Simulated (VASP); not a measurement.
BPd3:

```
CELL_PARAMETERS angstrom
3.67560 0.00000 0.00000
0.00000 3.67560 0.00000
0.00000 0.00000 3.67560
ATOMIC_POSITIONS crystal
Pd 0.00000 0.50000 0.50000
Pd 0.50000 0.00000 0.50000
Pd 0.50000 0.50000 0.00000
B 0.00000 0.00000 0.00000
```

The cell was built by a generator and needn't be a form met in nature.

| Item | Value |
| --- | --- |
| Program | VASP 6.6.1 |
| Task | relaxation of cell and atoms |
| Functional | r2SCAN |
| Potentials or basis | VASP PAW PBE potentials, release 64 (Pd, B) |
| Cutoff | 600 eV |
| k mesh | 5 × 5 × 5 |
| Occupations | gaussian, width 0.106 eV |
| Spin | no spin polarisation |
| Hubbard terms | Pd d U = 2.0 eV |

At the start: pressure 8.0 GPa; volume 12.41 Å³/atom.

Task: How do energy, volume and symmetry change on relaxing?

Result: Over 3 steps the energy falls by 11.4 meV/atom and the volume is 12.89 Å³/atom (+3.9 %); space group Pm-3m (No. 221, to 0.05 Å).

The path:
```tsv
step	energy change (eV)	largest force (eV/Å)	pressure (GPa)	volume (Å³)
1	0.0000	0.0000	8.03	49.66
2	0.0324	0.0000	-8.77	54.27
3	-0.0457	0.0000	-0.08	51.58
```

Final structure:
```cif
data_structure
_symmetry_space_group_name_H-M 'P 1'
_symmetry_Int_Tables_number 1
_cell_length_a 3.7224
_cell_length_b 3.7224
_cell_length_c 3.7224
_cell_angle_alpha 90.000
_cell_angle_beta 90.000
_cell_angle_gamma 90.000
_cell_volume 51.58
loop_
_atom_site_label
_atom_site_type_symbol
_atom_site_fract_x
_atom_site_fract_y
_atom_site_fract_z
_atom_site_occupancy
Pd1 Pd 0.00000 0.50000 0.50000 1
Pd2 Pd 0.50000 0.00000 0.50000 1
Pd3 Pd 0.50000 0.50000 0.00000 1
B1 B 0.00000 0.00000 0.00000 1
```

Caveat: the PAW data sets were made with another functional, which shifts forces and pressure a little; U without spin polarisation on a metal has little footing; the U is typed as a test and isn't derived for this compound.

Timing: the r2SCAN+U cell relaxation behind this (4 atoms in its input) needed 1.7 min of wall time on one MPI rank of AMD EPYC 9R45 (Zen 5). Launch command: `mpirun -np 1 vasp_std > vasp.out`. The host was shared with other jobs.
